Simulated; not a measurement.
Theory: DFT PBE, scalar-relativistic, plane waves, PAW. Settings: cutoff 420 eV, Γ-centred meshes spaced at most about 0.3 Å⁻¹, and about 0.25 Å⁻¹ or finer for metals (2π included), Gaussian smearing. No spin polarisation.

These are static total energies at zero pressure.

Problem. Order these relaxed structures of Sc2AlAs3 by energy, lowest first, with the energy over the lowest of them.
A.

Space group P4/mmm (No. 123). a = 4.983 Å, b = 4.983 Å, c = 7.908 Å, α = 90.00°, β = 90.00°, γ = 90.00°
| atom | site | symmetry | x | y | z |
| --- | --- | --- | --- | --- | --- |
| Sc | 2h | 4mm | 0.5000 | 0.5000 | 0.1878 |
| Al | 1a | 4/mmm | 0.0000 | 0.0000 | 0.0000 |
| As | 2f | mmm. | 0.5000 | 0.0000 | 0.0000 |
| As | 1d | 4/mmm | 0.5000 | 0.5000 | 0.5000 |

B.

Space group P-4m2 (No. 115). a = 3.834 Å, b = 3.834 Å, c = 7.878 Å, α = 90.00°, β = 90.00°, γ = 90.00°
| atom | site | symmetry | x | y | z |
| --- | --- | --- | --- | --- | --- |
| Sc | 2g | 2mm. | 0.0000 | 0.5000 | 0.6892 |
| Al | 1a | -4m2 | 0.0000 | 0.0000 | 0.0000 |
| As | 1b | -4m2 | 0.5000 | 0.5000 | 0.0000 |
| As | 2g | 2mm. | 0.0000 | 0.5000 | 0.3350 |

Solution. B (0 meV/atom), A (542 meV/atom). Counting As atoms around Al and Sc (those within 1.25 times the shortest such distance or 1.15 times the sum of covalent radii, 1.27 where that leaves under three; a plus sign parts nearer from farther groups): B has Sc 5+2, Al 4+4; A has Sc 1+4, Al 4. Both come from invented guesses.

Cells relaxed within their symmetry can be saddle points. Some structure types and database cells were kept out of the candidates from the start, so a known form may be missing.
